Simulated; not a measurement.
# HPbBrO at a changed volume: 17O NMR of the central transition

Cell: a structure deposited in the COD, relaxed with PBE at fixed cell and then changed (volume scaled by 1.01, ions relaxed).

Space group Pnma (No. 62); a = 7.4151, b = 4.1016, c = 10.0542 Å.

| site | Wyckoff | site symmetry | x | y | z |
| --- | --- | --- | --- | --- | --- |
| H | 4c | .m. | 0.2941 | 0.2500 | 0.3857 |
| Pb | 4c | .m. | 0.1968 | 0.2500 | 0.0859 |
| Br | 4c | .m. | 0.0553 | 0.7500 | 0.3215 |
| O | 4c | .m. | 0.3762 | 0.2500 | 0.4616 |

One atom of each set is listed.

Method: Kohn–Sham DFT, PBE, plane waves and PAW (field gradients read without the response of the frozen cores, which leaves them typically 4 to 6 % off), scalar-relativistic, 420 eV cutoff, Γ-centred 3×5×2 k-points, Fermi–Dirac smearing 0.02 eV.

17O has I = 5/2 and Q = -25.58 mb (Pyykkö 2018); at 7.05 T its Larmor frequency is ν₀ = 40.7 MHz. Only the quadrupole interaction is simulated: positions count from each site's isotropic chemical shift, and J coupling is left out, as are shift anisotropy and dipolar coupling, which fast spinning averages.

Simulated pattern of one O site (fast magic-angle spinning, Gaussian broadening 0.3 kHz):

```tsv
offset (kHz)	height
-15.63	0
-15.16	1
-14.70	5
-14.23	5
-13.77	5
-13.30	6
-12.83	6
-12.37	6
-11.90	6
-11.43	6
-10.97	6
-10.50	7
-10.03	7
-9.57	45
-9.10	89
-8.63	56
-8.17	47
-7.70	42
-7.23	40
-6.77	38
-6.30	38
-5.83	38
-5.37	39
-4.90	40
-4.43	42
-3.97	46
-3.50	52
-3.03	63
-2.57	100
-2.10	88
-1.63	3
-1.17	0
```

Question: Which |C_Q| and η does the pattern imply?

Answer: The pattern spans 13.1 kHz before broadening and its centre of gravity is at -6.01 kHz, which fixes P_Q; the places of the horns and steps fix η. That gives P_Q = 6.39 MHz, |C_Q| = 6.38 MHz and η = 0.04. The sign of C_Q can't be read from the pattern.

At O V_zz points along its bond to H (within 1°).

The relaxation (3 steps) took 1.9 min of wall time (1.8 min of CPU time) and 0.66 GiB at its peak, on 1 thread of AMD EPYC (Zen 3) (x86_64; 62 cores open to the job, memory cap 3.0 GiB, no GPU), a shared host with a load of 1.0 a core.
